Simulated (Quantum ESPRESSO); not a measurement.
# NbW (Fm-3m) in Quantum ESPRESSO: reference runs, part 3 of 3

Quantum ESPRESSO 7.5. The steps go on from the part before.

## (10) Single point, PBE, 20.39 Å³/atom

The input, pw.in:

```
&CONTROL
  calculation = 'scf'
  prefix = 'pwscf'
  outdir = './tmp'
  pseudo_dir = './pseudo'
  tprnfor = .true.
  tstress = .true.
  disk_io = 'nowf'
/
&SYSTEM
  ibrav = 0
  nat = 2
  ntyp = 2
  ecutwfc = 55
  ecutrho = 440
  nbnd = 21
  occupations = 'smearing'
  smearing = 'fd'
  degauss = 0.00367493
/
&ELECTRONS
  conv_thr = 4d-10
  electron_maxstep = 120
  mixing_beta = 0.5
/
ATOMIC_SPECIES
Nb    92.9064 Nb.pbe-spn-kjpaw_psl.0.3.0.UPF
W    183.8400 W_pbe_v1.2.uspp.F.UPF
CELL_PARAMETERS angstrom
   0.0000000000    2.7318894196    2.7318894196
   2.7318894196    0.0000000000    2.7318894196
   2.7318894196    2.7318894196    0.0000000000
ATOMIC_POSITIONS crystal
Nb     0.0000000000    0.0000000000    0.0000000000
W      0.5000000000    0.5000000000    0.5000000000
K_POINTS automatic
9 9 9 0 0 0
```

Potentials or basis: SSSP 1.3 efficiency PBE.

Run with:

```console
> OMP_NUM_THREADS=1 pw.x -in pw.in > pw.out
```

pw.out:

```text
This program is part of the open-source Quantum ESPRESSO suite
     for quantum simulation of materials; please cite
         "P. Giannozzi et al., J. Phys.:Condens. Matter 21 395502 (2009);
         "P. Giannozzi et al., J. Phys.:Condens. Matter 29 465901 (2017);
         "P. Giannozzi et al., J. Chem. Phys. 152 154105 (2020);
     in publications or presentations arising from this work. More details at

     file Nb.pbe-spn-kjpaw_psl.0.3.0.UPF: wavefunction(s)  4S 4P renormalized
     Message from routine setup:
     using ibrav=0 with symmetry is DISCOURAGED, use correct ibrav instead

     G-vector sticks info
     --------------------
     sticks:   dense  smooth     PW     G-vecs:    dense   smooth      PW
     Sum        1627     805    253                43143    15089    2637

     Using Slab Decomposition

     bravais-lattice index     =            0
     lattice parameter (alat)  =       7.3009  a.u.
     unit-cell volume          =     275.1794 (a.u.)^3
     number of atoms/cell      =            2
     number of atomic types    =            2
     number of electrons       =        27.00
     number of Kohn-Sham states=           21
     kinetic-energy cutoff     =      55.0000  Ry
     charge density cutoff     =     440.0000  Ry
     scf convergence threshold =      4.0E-10
     mixing beta               =       0.5000
     number of iterations used =            8  plain     mixing
     Exchange-correlation= SLA  PW   PBE  PBE
                           (   1   4   3   4   0   0   0)

     celldm(1)=   7.300910  celldm(2)=   0.000000  celldm(3)=   0.000000
     celldm(4)=   0.000000  celldm(5)=   0.000000  celldm(6)=   0.000000

     crystal axes: (cart. coord. in units of alat)
               a(1) = (   0.000000   0.707107   0.707107 )
               a(2) = (   0.707107   0.000000   0.707107 )
               a(3) = (   0.707107   0.707107   0.000000 )

     reciprocal axes: (cart. coord. in units 2 pi/alat)
               b(1) = ( -0.707107  0.707107  0.707107 )
               b(2) = (  0.707107 -0.707107  0.707107 )
               b(3) = (  0.707107  0.707107 -0.707107 )

     PseudoPot. # 1 for Nb read from file:
     Nb.pbe-spn-kjpaw_psl.0.3.0.UPF
     Pseudo is Projector augmented-wave + core cor, Zval = 13.0
     Generated using "atomic" code by A. Dal Corso  v.5.0.99 svn rev. 10869
     Shape of augmentation charge: PSQ
     Using radial grid of 1227 points,  6 beta functions with:
                l(1) =   0
                l(2) =   0
                l(3) =   1
                l(4) =   1
                l(5) =   2
                l(6) =   2
     Q(r) pseudized with 0 coefficients

     PseudoPot. # 2 for W  read from file:
     W_pbe_v1.2.uspp.F.UPF
     Pseudo is Ultrasoft + core correction, Zval = 14.0
     Generated by new atomic code, or converted to UPF format
     Using radial grid of  923 points,  8 beta functions with:
                l(1) =   0
                l(2) =   0
                l(3) =   0
                l(4) =   1
                l(5) =   1
                l(6) =   2
                l(7) =   2
                l(8) =   3
     Q(r) pseudized with  6 coefficients,  rinner =    1.350   1.350   1.350
                                                       1.350   1.350   1.350
                                                       1.350

     atomic species   valence    mass     pseudopotential
     Nb               13.00    92.90640     Nb( 1.00)
     W                14.00   183.84000     W ( 1.00)

     48 Sym. Ops., with inversion, found

   Cartesian axes

     site n.     atom                  positions (alat units)
         1        Nb     tau(   1) = (   0.0000000   0.0000000   0.0000000  )
         2        W      tau(   2) = (   0.7071068   0.7071068   0.7071068  )

     number of k points=    35  Fermi-Dirac smearing, width (Ry)=  0.0037
                       cart. coord. in units 2pi/alat
        k(    1) = (   0.0000000   0.0000000   0.0000000), wk =   0.0027435
        k(    2) = (   0.0785674   0.0785674  -0.0785674), wk =   0.0219479
        k(    3) = (   0.1571348   0.1571348  -0.1571348), wk =   0.0219479
        k(    4) = (   0.2357023   0.2357023  -0.2357023), wk =   0.0219479
        k(    5) = (   0.3142697   0.3142697  -0.3142697), wk =   0.0219479
        k(    6) = (   0.1571348   0.0000000  -0.0000000), wk =   0.0164609
[... 27 lines left out ...]
        k(   34) = (  -0.0000000  -0.4714045   0.6285394), wk =   0.0658436
        k(   35) = (  -0.0785674  -0.3928371   0.7071068), wk =   0.0658436

     Dense  grid:    43143 G-vectors     FFT dimensions: (  50,  50,  50)

     Smooth grid:    15089 G-vectors     FFT dimensions: (  36,  36,  36)

     Initial potential from superposition of free atoms

     starting charge      26.8975, renormalised to      27.0000

     negative rho (up, down):  6.178E-02 0.000E+00
     Starting wfcs are   23 randomized atomic wfcs

     Self-consistent Calculation

     iteration #  1     ecut=    55.00 Ry     beta= 0.50
     Davidson diagonalization with overlap
     ethr =  1.00E-02,  avg # of iterations =  3.0

     negative rho (up, down):  6.336E-02 0.000E+00

     total energy              =    -493.08084210 Ry
     estimated scf accuracy    <       0.36408235 Ry

     iteration #  2     ecut=    55.00 Ry     beta= 0.50
     Davidson diagonalization with overlap
     ethr =  1.35E-03,  avg # of iterations =  2.1

     negative rho (up, down):  6.303E-02 0.000E+00

     total energy              =    -493.05932914 Ry
     estimated scf accuracy    <       1.17675188 Ry

     iteration #  3     ecut=    55.00 Ry     beta= 0.50
     Davidson diagonalization with overlap
     ethr =  1.35E-03,  avg # of iterations =  2.3

     negative rho (up, down):  6.429E-02 0.000E+00

     total energy              =    -493.22867179 Ry
     estimated scf accuracy    <       0.02278272 Ry

     iteration #  4     ecut=    55.00 Ry     beta= 0.50
     Davidson diagonalization with overlap
     ethr =  8.44E-05,  avg # of iterations =  3.0
[... 37 lines left out ...]
     negative rho (up, down):  6.450E-02 0.000E+00

     total energy              =    -493.23210135 Ry
     estimated scf accuracy    <       0.00000008 Ry

     iteration #  9     ecut=    55.00 Ry     beta= 0.50
     Davidson diagonalization with overlap
     ethr =  2.99E-10,  avg # of iterations =  2.0

     negative rho (up, down):  6.449E-02 0.000E+00

     total energy              =    -493.23210137 Ry
     estimated scf accuracy    <       0.00000004 Ry

     iteration # 10     ecut=    55.00 Ry     beta= 0.50
     Davidson diagonalization with overlap
     ethr =  1.46E-10,  avg # of iterations =  2.0

     negative rho (up, down):  6.449E-02 0.000E+00

     End of self-consistent calculation

          k = 0.0000 0.0000 0.0000 (  1917 PWs)   bands (ev):

   -57.6327 -38.5457 -21.8494 -21.8494 -21.8494 -14.5792 -14.5792 -14.5792
     9.3646  12.9213  12.9213  13.3244  13.3244  13.3244  20.7159  20.7159
    20.7159  23.1158  23.1158  23.6957  27.1471

          k = 0.0786 0.0786-0.0786 (  1892 PWs)   bands (ev):

   -57.6326 -38.5455 -21.8511 -21.8488 -21.8488 -14.5948 -14.5864 -14.5864
     9.6318  13.0931  13.0931  13.3125  13.4983  13.4983  20.3790  20.4795
    20.4795  22.2248  22.2248  24.1530  25.9638

          k = 0.1571 0.1571-0.1571 (  1901 PWs)   bands (ev):

   -57.6321 -38.5450 -21.8554 -21.8473 -21.8473 -14.6339 -14.6047 -14.6047
    10.3956  13.3192  13.5976  13.5976  14.0049  14.0049  19.5206  19.7898
    19.7898  20.5758  20.5758  23.5048  25.4945

          k = 0.2357 0.2357-0.2357 (  1898 PWs)   bands (ev):

   -57.6316 -38.5444 -21.8603 -21.8456 -21.8456 -14.6779 -14.6255 -14.6255
    11.5155  13.3862  14.3960  14.3960  14.7866  14.7866  18.5250  18.6942
    18.6942  18.9807  18.9807  21.0956  27.2231

          k = 0.3143 0.3143-0.3143 (  1895 PWs)   bands (ev):

   -57.6313 -38.5440 -21.8635 -21.8445 -21.8445 -14.7063 -14.6390 -14.6390
    12.6086  13.3963  15.3312  15.3312  15.6444  15.6444  17.3870  17.3870
    17.8439  17.8744  17.8744  19.4144  28.6389

          k = 0.1571 0.0000-0.0000 (  1900 PWs)   bands (ev):
[... 157 lines left out ...]
   -57.6311 -38.5420 -21.8847 -21.8700 -21.8479 -14.6752 -14.6355 -14.6013
    12.4772  13.2215  14.1183  15.0226  15.7499  15.8420  16.6100  17.7666
    18.4000  18.7080  19.5570  22.1695  24.9223

          k =-0.0786-0.5500 0.7071 (  1899 PWs)   bands (ev):

   -57.6309 -38.5401 -21.9059 -21.8809 -21.8650 -14.6266 -14.6163 -14.5968
    12.1807  12.6590  14.0804  14.3845  15.1569  17.3957  17.8890  17.9852
    18.4324  19.7200  20.5863  21.2477  23.9032

          k =-0.0000-0.4714 0.6285 (  1885 PWs)   bands (ev):

   -57.6308 -38.5403 -21.9047 -21.8831 -21.8566 -14.6445 -14.6124 -14.6068
    12.5599  13.1810  14.0657  14.3141  14.7628  17.1790  18.0206  18.1398
    18.7303  19.4799  19.8892  20.2018  24.4225

          k =-0.0786-0.3928 0.7071 (  1888 PWs)   bands (ev):

   -57.6308 -38.5406 -21.8951 -21.8919 -21.8497 -14.6585 -14.6148 -14.6046
    13.0511  13.1179  13.7614  14.0588  15.6008  16.7760  17.3231  18.0095
    18.9515  19.4173  19.6324  20.4856  24.4348

     the Fermi energy is    16.1220 ev

!    total energy              =    -493.23210138 Ry
     estimated scf accuracy    <          1.4E-10 Ry
     smearing contrib. (-TS)   =      -0.00082800 Ry
     internal energy E=F+TS    =    -493.23127338 Ry

     The total energy is F=E-TS. E is the sum of the following terms:
     one-electron contribution =     -53.75921424 Ry
     hartree contribution      =      39.46766292 Ry
     xc contribution           =     -69.95536811 Ry
     ewald contribution        =    -200.49668592 Ry
     one-center paw contrib.   =    -208.48766803 Ry

     convergence has been achieved in  10 iterations

     negative rho (up, down):  6.449E-02 0.000E+00

     Forces acting on atoms (cartesian axes, Ry/au):

     atom    1 type  1   force =     0.00000000    0.00000000   -0.00000000
     atom    2 type  2   force =    -0.00000000   -0.00000000    0.00000000

     Total force =     0.000000     Total SCF correction =     0.000000

     Computing stress (Cartesian axis) and pressure

     negative rho (up, down):  6.449E-02 0.000E+00
          total   stress  (Ry/bohr**3)                   (kbar)     P=      -88.69
  -0.00060289  -0.00000000  -0.00000000          -88.69       -0.00       -0.00
  -0.00000000  -0.00060289  -0.00000000           -0.00      -88.69       -0.00
  -0.00000000  -0.00000000  -0.00060289           -0.00       -0.00      -88.69

=------------------------------------------------------------------------------=
   JOB DONE.
=------------------------------------------------------------------------------=
```

Wall time 34 s (1 thread of Arm Neoverse V2, shared host); peak memory 0.35 GiB.

Results:

| Property | Result |
| --- | --- |
| Free energy | -6710.7646 eV |
| Pressure | -8.9 GPa |
| Band gap on the k mesh | none (metal or under the smearing width) |

## (11) Equation of state, PBE

No new run: the results of the series are fitted here.

Results:

```
Equilibrium volume                      : 19.25 Å³/atom
Bulk modulus                            : 171 GPa
Pressure derivative of the bulk modulus : 4.1
```

Energy against volume, from the lowest point:
| volume (Å³/atom) | energy (meV/atom) |
| --- | --- |
| 18.081 | 42.17 |
| 18.465 | 18.31 |
| 18.850 | 4.59 |
| 19.235 | 0.00 |
| 19.619 | 3.65 |
| 20.004 | 14.74 |
| 20.389 | 32.54 |

The run has no spin-orbit coupling, so splittings on W are missing.

## (12) Summary

```csv
task,cell,gap on the mesh (eV),pressure (GPa)
single point,as given,none,0.0
single point,"atoms moved at random, drawn with an rms of 0.05 Å",none,0.1
equation of state,as given,-,-
```

Alike in all rows: level PBE; potentials or basis SSSP 1.3 efficiency PBE; no spin polarisation; k mesh 9 × 9 × 9; cutoff (eV) 748; smearing fermi-dirac 0.05 eV.

Total energies depend on the potentials used, so only differences within one code and one set of settings carry meaning.
